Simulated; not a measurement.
SrCl2: the change of phonon entropy and phonon heat capacity with temperature

All results are calculated. Plane-wave density functional theory, PAW datasets, Gaussian smearing 0.05 eV: harmonic lattice thermodynamics at fixed volume from displacements in the supercell given; kB is Boltzmann's constant.

Structure of every row (space group Fm-3m, No. 225):
```
SrCl2
1.0
      0.0000     3.4536     3.4536
      3.4536     0.0000     3.4536
      3.4536     3.4536     0.0000
Sr Cl
1 2
Direct
  0.00000 0.00000 0.00000
  0.25000 0.25000 0.25000
  0.75000 0.75000 0.75000
```

Settings of every row: paw set soft_2; functional PBEsol; spin treatment none; moment partition spheres; spin axis none; wave cutoff 420 eV; SCF start atoms; lower state search light; symmetry use detected; k mesh of unit cell 6x6x6; supercell 2x2x2.

Atom first moment, atom hubbard u: 0 on all atoms.

```
row  temperature (K)  phonon entropy (kB per atom)  phonon heat capacity (kB per atom)  phonon free energy (meV per atom)
  1              200                         3.443                               2.756                              -3.23
  2              300                          4.59                               2.887                             -38.14
  3              400                         5.428                               2.936                             -81.46
  4              500                         6.086                               2.958                            -131.18
  5              600                             ?                                   ?                                  ?
  6              700                         7.085                               2.979                            -245.15
  7              800                         7.483                               2.983                            -307.95
  8              900                         7.835                               2.987                            -373.98
  9             1000                          8.15                               2.989                            -442.88
```

Question: what phonon entropy and phonon heat capacity should row 5 give?

Worked fit of phonon entropy. Entropy rises as the heat capacity times the change of ln T, so take t = ln(T / 300 K). The shown rows have t = -0.4055, 0, 0.2877, 0.5108, 0.8473, 0.9808, 1.0986, 1.204. Least squares give phonon entropy = 4.5964 + 2.87847 × t + 0.0635 × t² kB per atom; a straight line predicts inner rows, each left out in turn, worse (root mean square 0.015 against 0.0048 kB per atom). The rows lie off it by 0.003, -0.006, -0.002, 0.003, 0.004, 0.002, 0.000, -0.004 (root mean square 0.0034 kB per atom), a smooth pattern that one more power would take up: the form is only approximate. The slope at t = 0, 2.88 kB per atom, estimates the heat capacity at 300 K. The withheld row has t = 0.6931, so the fit gives 4.5964 + 2.87847 × (0.6931) + 0.0635 × (0.6931)² = 6.622 kB per atom.

The calculation gave 6.626 kB per atom. The fit lies 0.004 kB per atom (0.085 % of the column's range) below it; its largest miss of a shown row is 0.006 kB per atom.

Worked fit of phonon heat capacity. At high temperature a harmonic heat capacity falls short of its limit by a term in 1/T², so take t = (100 K / T)². The shown rows have t = 0.25, 0.11111, 0.0625, 0.04, 0.02041, 0.01562, 0.01235, 0.01. Least squares give phonon heat capacity = 2.9996 − 1.0415 × t + 0.268 × t² kB per atom; a straight line predicts inner rows, each left out in turn, worse (root mean square 0.0017 against 0.00053 kB per atom). The rows lie off it by 0.000, 0.000, 0.000, 0.000, 0.001, 0.000, 0.000, 0.000. The constant, 2.9996 kB per atom, is to be held against the harmonic limit of 3 k_B an atom. The withheld row has t = 0.02778, so the fit gives 2.9996 − 1.0415 × (0.02778) + 0.268 × (0.02778)² = 2.971 kB per atom.

The calculation gave 2.971 kB per atom. The fit meets it to the printed digit.

The other values of row 5: phonon free energy -186.02 meV per atom.

Run time: the PBEsol phonon run behind this took 37 s of wall time on 4 threads of Arm Neoverse V1, with a peak memory of 1.9 GiB. Command: `dft run input.yaml --threads 4 --pin off --max-ram 8192MiB --backend cpu --events-out ev --progress --plain --runs-dir out`. The host was shared with other jobs. The program was a development build.
